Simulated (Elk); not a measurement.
Turning relativity up and down in Os (fcc type)

```yaml
crystal:
  lattice:
    - [0.00000, 1.89917, 1.89917]
    - [1.89917, 0.00000, 1.89917]
    - [1.89917, 1.89917, 0.00000]
  atoms:
    - { symbol: Os, position: [0.00000, 0.00000, 0.00000] }
```

The cell is a prototype at a set volume, not relaxed; it needn't be the stable phase.

Level of theory: DFT with LDA, scalar-relativistic, in Elk 11.2.3 (with local patches); a Γ-centred 17×17×17 k mesh, Fermi–Dirac smearing of 0.082 eV, R·Kmax = 7.5, lmax = 8, sphere radii Os 2.34 bohr, no spin polarisation. all-electron APW+lo with Dirac cores.

Spin–orbit coupling is left out of the bands (the Dirac cores keep it), which matters for the heavy atoms. Elk's basis wasn't converged run by run.

The speed of light is multiplied by the factor in the first column at a fixed cell: 100 is the non-relativistic limit, and factors under 1 make relativity stronger than in nature. Core levels are depths below the Fermi level (valence top where gapped); d and s states are counted within 12 eV under the Fermi level. The bcc partner has the same volume and radius and a 18×18×18 mesh; energies are extrapolated to zero smearing.

| c/c0 | N(EF), interpolated DOS (states/eV/atom) | Os 4s (eV) | Os 4p splitting (eV) | centre of filled d (eV) | filled s in the sphere (e) | E(fcc) − E(bcc) (meV/atom) | sphere electrons − Z, Os |
| --- | --- | --- | --- | --- | --- | --- | --- |
| 0.8 | 0.68 | 708.1 | 145.03 | ? | ? | -885.3 | -2.200 |
| 1 | 0.74 | 624.2 | 78.60 | -3.52 | 0.41 | -799.4 | -2.160 |
| 3 | 0.86 | 529.2 | 7.01 | -3.41 | ? | -664.9 | -2.059 |
| 5 | 0.86 | 523.0 | 2.48 | -3.41 | 0.29 | -656.3 | -2.049 |
| 100 | 0.86 | 519.6 | 0.01 | -3.40 | 0.29 | -651.7 | -2.044 |

Question: Give the missing entry: row "0.8", column "centre of filled d (eV)".

Answer: -3.61.

Question: Fill in "filled s in the sphere (e)" for the row "3".

Answer: 0.30.

Question: Give the missing entry: row "0.8", column "filled s in the sphere (e)".

Answer: 0.51.

Question: How does the Os 4p splitting scale with c?

Answer: From c/c0 = 0.8 to 5 it falls from 145.03 to 2.48 eV, a power of c^-2.22. First-order theory gives c^−2; the excess comes from higher orders in (Z/c)², which pull the p1/2 state in.

Time and hardware: 10 timed runs behind this took 34 to 41 s of wall time each (median 38 s), on one thread of Arm Neoverse V1. Launch command: `OMP_NUM_THREADS=1 elk`. The hosts were shared with other jobs.
